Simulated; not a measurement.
## Zr started on a Si site and a N vacancy, 1.74 Å apart on the ideal sites in β-Si3N4, 41 atoms, charge 0 (first site at 0.232, 0.406, 0.417 in fractions of the cell)

All numbers come from an electronic-structure code (PAW, plane waves, no spin–orbit coupling) at the single k point (¼, ¼, ¼) without its symmetry partners. The atoms were relaxed with PBEsol in a fixed cell; other functionals are single points on those atoms unless said otherwise. The valence top and gap of the host come from its small cell on a dense mesh, with the band extrema sought between the mesh points, lined up by the mean potential, PBEsol gap 4.19 eV, HSE06 gap 5.76 eV.

Relaxed structure:

```
Si Zr N
1.0
     7.62472    0.00000    0.00000
    -3.81236    6.60320    0.00000
     0.00000    0.00000    8.73130
Si Zr N
17 1 23
Direct
  0.17350 0.76156 0.08357
  0.17598 0.78501 0.41728
  0.17362 0.76168 0.75103
  0.23016 0.40132 0.07781
  0.23007 0.40126 0.75687
  0.59379 0.82574 0.08390
  0.60014 0.83416 0.41732
  0.59387 0.82585 0.75076
  0.83289 0.23724 0.25069
  0.83304 0.23735 0.58372
  0.82246 0.23202 0.91730
  0.76641 0.59374 0.25042
  0.76651 0.59388 0.58397
  0.76682 0.59249 0.91721
  0.41086 0.17437 0.24584
  0.41078 0.17443 0.58843
  0.40557 0.16792 0.91720
  0.19148 0.39629 0.41717
  0.33330 0.66189 0.08408
  0.34260 0.69734 0.41754
  0.33337 0.66196 0.75083
  0.67007 0.33530 0.24977
  0.67011 0.33537 0.58442
  0.66384 0.33249 0.91713
  0.33588 0.02246 0.08324
  0.32779 0.04319 0.41715
  0.33613 0.02263 0.75111
  0.97040 0.30333 0.07869
  0.97035 0.30347 0.75589
  0.70102 0.67100 0.08369
  0.69682 0.66967 0.41724
  0.70103 0.67106 0.75082
  0.67674 0.97335 0.24921
  0.67707 0.97342 0.58537
  0.66798 0.96882 0.91734
  0.02912 0.69803 0.25212
  0.02920 0.69812 0.58239
  0.02851 0.69739 0.91723
  0.30035 0.31981 0.23380
  0.29974 0.31944 0.60073
  0.29849 0.32185 0.91732
```

Chemical potentials μ are those of reference phases of the elements at zero temperature by the same functional (the usual solids, diamond for C, grey Sn, and the molecules H2, N2, O2, F2, Cl2, Br2 and S8).

| functional | E(defect) − E(host) − Σ nμ + q·E_VBM (eV) | monopole (eV) | alignment (eV) | formation energy at E_F = VBM (eV) | moment (μB) | wall time, shared host |
| --- | --- | --- | --- | --- | --- | --- |
| PBEsol | 4.87 | 0.00 | 0.00 | 4.87 | 1.0 | 6.6 s on NVIDIA H100 (relaxation) |

Estimate the formation energy and moment that HSE06 gives on these atoms.

4.79 eV at E_F = VBM, moment 1.0 μB.

HSE06 one-electron levels near the gap (the ten most localised at most), from the host's valence top:

```tsv
level (eV)	spin	filling	atoms sharing it	element of the atom with most weight
1.35	up	1.00	8.4	Zr
3.10	down	0.00	7.0	Zr
3.95	up	0.00	3.8	Zr
4.14	down	0.00	3.7	Zr
5.12	up	0.00	5.9	Zr
5.35	down	0.00	5.3	Zr
5.41	up	0.00	5.3	Zr
5.54	down	0.00	5.9	Zr
5.60	up	0.00	4.5	Zr
5.67	down	0.00	4.6	Zr
```

All elements are taken at their own reference at once; growth conditions shift these energies, within the limits that competing phases set.

One k point and a cell of this size can leave errors of several tenths of an eV in such numbers.
